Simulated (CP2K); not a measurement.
Crystal: TiSe.

```
CELL_PARAMETERS angstrom
3.40340 0.00000 0.00000
0.00000 3.40340 0.00000
0.00000 0.00000 3.40340
ATOMIC_POSITIONS crystal
Ti 0.00000 0.00000 0.00000
Se 0.50000 0.50000 0.50000
```

The cell comes from a database or a generator and needn't be the stable form of this composition.

Base run:

| Quantity | Value |
| --- | --- |
| Program | CP2K 2026.2 |
| Functional | PBE |
| Potentials or basis | POTENTIAL_UZH Ti GTH-PBE-q12, Se GTH-PBE-q6; TZVP-MOLOPT-PBE-GTH basis |
| Density cutoff | 9184 eV |
| k mesh | 8 × 8 × 8 |
| Occupations | fermi-dirac, width 0.05 eV |
| Spin | no spin polarisation |

Its results: band gap on the k mesh none (metal or under the smearing width); pressure -13.7 GPa.

Question: After a change of settings the same cell gave: band gap on the k mesh none (metal or under the smearing width); pressure -12.8 GPa. Which change was it?
A. functional from PBE to LDA
B. functional from PBE to HLE17
C. functional from PBE to optB88-vdW
D. functional from PBE to PBEsol

Answer: C.

Caveats: the basis of atomic orbitals isn't converged, which shifts pressures, moduli and gaps; the potentials were made for another functional, which shifts forces and pressure (some runs).

Time and hardware: 7 timed runs behind this (inputs of 2 atoms) took 33 to 80 s of wall time each (median 37 s), on one thread of Arm Neoverse V2. Of these: LDA band structure, 33 s; PBE single point, 35 s; PBEsol band structure, 36 s; optB88-vdW single point, 37 s; HLE17 band structure, 80 s. Each time covers all that its run computed. The hosts were shared with other jobs.
